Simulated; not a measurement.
A generator proposed this cell of GeBr2.

```cif
data_structure
_symmetry_space_group_name_H-M 'I4mm'
_symmetry_Int_Tables_number 107
_cell_length_a 5.6810
_cell_length_b 5.6810
_cell_length_c 6.3792
_cell_angle_alpha 90.000
_cell_angle_beta 90.000
_cell_angle_gamma 90.000
_cell_volume 205.88
loop_
_atom_site_label
_atom_site_type_symbol
_atom_site_symmetry_multiplicity
_atom_site_Wyckoff_symbol
_atom_site_fract_x
_atom_site_fract_y
_atom_site_fract_z
_atom_site_occupancy
Ge1 Ge 2 a 0.00000 0.00000 0.03903 1
Br1 Br 4 b 0.50000 0.00000 0.46662 1
```

Theory: DFT PBE, scalar-relativistic, plane waves, PAW. Cutoff 420 eV; k points 4×4×4 on the computed 3-atom cell (Γ-centred); Gaussian smearing, width 0.10 eV; no spin polarisation.

The zero of energy is the elements' standard structures at the same level; no fitted shifts are applied. The references include crystalline Br.

Question: Estimate its pressure, forces and energy as it stands.

Answer: The pressure is -1.0 GPa (the mean over three directions, positive in compression), the largest force is 0.11 eV/Å, and the energy is −0.06 eV/atom against the elements. The shortest distance is 2.88 Å.

Question: How much does it gain on relaxing, and where does it end?

Answer: Relaxing gains about 0.33 eV/atom in 16 ionic steps and ends at −0.394 eV/atom on the finer mesh. The symmetry stays I4mm (No. 107). The volume per atom shrinks by 10.9 %, from 34.3 to 30.6 Å³. The shortest distance goes from 2.88 Å (Ge–Br) to 2.79 Å (Ge–Br). The ratio c/a of the conventional cell changes by a factor of 1.33. Conventional cell: a = 4.975 Å, c = 7.409 Å. Ge has 4 Br at 2.79 Å and 4 Br at 3.48 Å; Br is surrounded by 2 Ge at 2.79 Å and 2 Ge at 3.48 Å.

The last run used an 8×8×8 mesh for its 3-atom cell and Gaussian smearing of 0.02 eV. Weakly bound directions are ill-defined at this level, which has no dispersion term. The reference form of Br is held partly by dispersion forces, which this level lacks. The relaxation can't lower the symmetry of the start. A structure relaxed within its symmetry needn't be a true minimum.

Wall times with 3 atoms in the input, where recorded: PBE single point, 5.2 s; PBE cell relaxation (3 runs), 22 to 99 s each. They ran on one thread of Intel Xeon at 2.5 GHz (Skylake/Cascade Lake). Launch command: `dft run input.yaml --threads 1 --pin off --max-ram 2560MiB --backend cpu --events-out ev --progress --plain --runs-dir out`. Each time covers all that its run computed. The hosts were shared, and the program was a development build.
